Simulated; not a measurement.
## LuSc: from a guess to a relaxed structure

These are results of an electronic-structure code, DFT PBE, scalar-relativistic, plane waves, PAW, not measurements. Cutoff 420 eV, Gaussian smearing, Γ-centred meshes. Cell and atoms relax first on a coarse mesh, the cell is then made exact in the group found at 0.06 to 0.08 Å, and last on a converged mesh; the steps can't lower the symmetry of their start. No spin polarisation.

The cell of LuSc is invented: species swapped into a database cell of CaZn (Pmma, No. 51), with Lu on the Ca sites and Sc on the Zn sites. Lengths were set from tabulated atomic sizes, so they are only a guess.

```
CELL_PARAMETERS angstrom
5.36842 0.00000 0.00000
0.00000 3.77272 0.00000
0.00000 0.00000 5.38173
ATOMIC_POSITIONS crystal
Lu 0.75000 0.00000 0.25498
Lu 0.25000 0.00000 0.74502
Sc 0.25000 0.50000 0.23854
Sc 0.75000 0.50000 0.76146
```

Formation energies are uncorrected and refer to the elements' standard structures at the same level.

Task: What does it relax into?

Result: The symmetry stays Pmma (No. 51). The end has the AuCd (B19) type. The volume per atom shrinks by 1.5 %, from 27.2 to 26.8 Å³. The shortest distance goes from 3.26 Å (Lu–Sc) to 3.29 Å (Sc–Sc). Conventional cell: a = 5.309 Å, b = 3.422 Å, c = 5.906 Å. Lu is surrounded by 8 Sc at 3.30–3.45 Å and 4 Lu at 3.34–3.42 Å; Sc is surrounded by 4 Sc at 3.29–3.42 Å and 8 Lu at 3.30–3.45 Å.

```xyz
4
Lattice="5.3094 0.0000 0.0000 0.0000 3.4224 0.0000 0.0000 0.0000 5.9061" Properties=species:S:1:pos:R:3 pbc="T T T"
Lu    3.9821    0.0000    1.9415
Lu    1.3274    0.0000    3.9645
Sc    1.3274    1.7112    0.9705
Sc    3.9821    1.7112    4.9356
```

Task: Give its energy and gap.

Result: The energy over the elements is +0.01 eV/atom and the gap on the 8×10×6 mesh of the 4-atom cell is 0 eV (a metal).

The formation energy is too near zero to say whether this cell lies below the elements.

The last run used Gaussian smearing of 0.10 eV. For metals, differences of a few meV/atom aren't resolved. A later test with randomly moved atoms came back to the same energy, though modes that don't fit the test's cell weren't probed.

Wall times with 4 atoms in the input, where recorded: PBE single point, 46 s; PBE cell relaxation (2 runs), 92 s to 2.7 min each. They ran on one thread of Intel Xeon at 2.7 GHz. Launch command: `dft run input.yaml --threads 1 --pin off --max-ram 2560MiB --backend cpu --events-out ev --progress --plain --runs-dir out`. Each time covers all that its run computed. The hosts were shared with other jobs. The program was a development build.
